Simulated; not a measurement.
The elements of this relaxed trial crystal are hidden behind letters.

```
lattice vectors (Å)
   7.6704    0.0000    0.0000
   0.0000    6.6053    0.0000
   0.0000    0.0000    6.2906
fractional positions
X 0.0000 0.1828 0.4976
X 0.2493 0.6615 0.4972
X 0.7507 0.6615 0.4972
X 0.5000 0.8172 0.9976
X 0.7493 0.3385 0.9972
X 0.2507 0.3385 0.9972
Z 0.5000 0.1622 0.5031
Z 0.0000 0.8378 0.0031
Q 0.0000 0.2123 0.8567
Q 0.2763 0.6488 0.8561
Q 0.7237 0.6488 0.8561
Q 0.0000 0.8449 0.4211
Q 0.5000 0.7877 0.3567
Q 0.7763 0.3512 0.3561
Q 0.2237 0.3512 0.3561
Q 0.5000 0.1551 0.9211
```

Theory: DFT PBE, scalar-relativistic, plane waves, PAW. Plane waves to 420 eV, a 4×4×4 mesh through Γ for the 16-atom cell and 0.02 eV Gaussian smearing; no spin polarisation.

- Space group: Pmn2_1 (No. 31)
- Conventional cell: a = 7.670 Å, b = 6.605 Å, c = 6.291 Å
- Volume per atom: 19.92 Å³
- Density: 4.74 g/cm³
- Formation energy: −0.711 eV/atom
- Gap on the 4×4×4 mesh of the 16-atom cell: 2.50 eV

Energies are uncorrected and count from the elements' standard states at the same level.

Q: X is an s-block element of period 2, Z is a d-block element of period 5 and Q is a p-block element of period 4. Which elements are they?

A: X = Be, Z = Cd, Q = Se, so the formula is Be3CdSe4. Density times volume gives a mean mass of 4.74 × 19.92/1.6605 = 56.9 u per atom, and this set has 56.9 u. Be on a site of symmetry m is surrounded by 4 Se at 2.23–2.28 Å; Cd has 4 Se at 2.63–2.64 Å; around Se on a site of symmetry m lie 3 Be at 2.27 Å and 1 Cd at 2.64 Å; 3 more sites not described. Other sets within the hints have nearly the same mass, so mass alone doesn't settle it; this one was computed.

Kohn–Sham gaps at this level usually fall short of measured ones. A later test with randomly moved atoms came back to the same energy, though modes that don't fit the test's cell weren't probed.

Of two of the runs behind this (PBE cell relaxation; inputs of 16 atoms), the shorter took 48 s of wall time and the longer 4.7 min, on one thread of Intel Xeon 6975P-C (Granite Rapids). Launch command: `dft run input.yaml --threads 1 --pin off --max-ram 2560MiB --backend cpu --events-out ev --progress --plain --runs-dir out`. The hosts were shared, so the times are rough. The program was a development build.
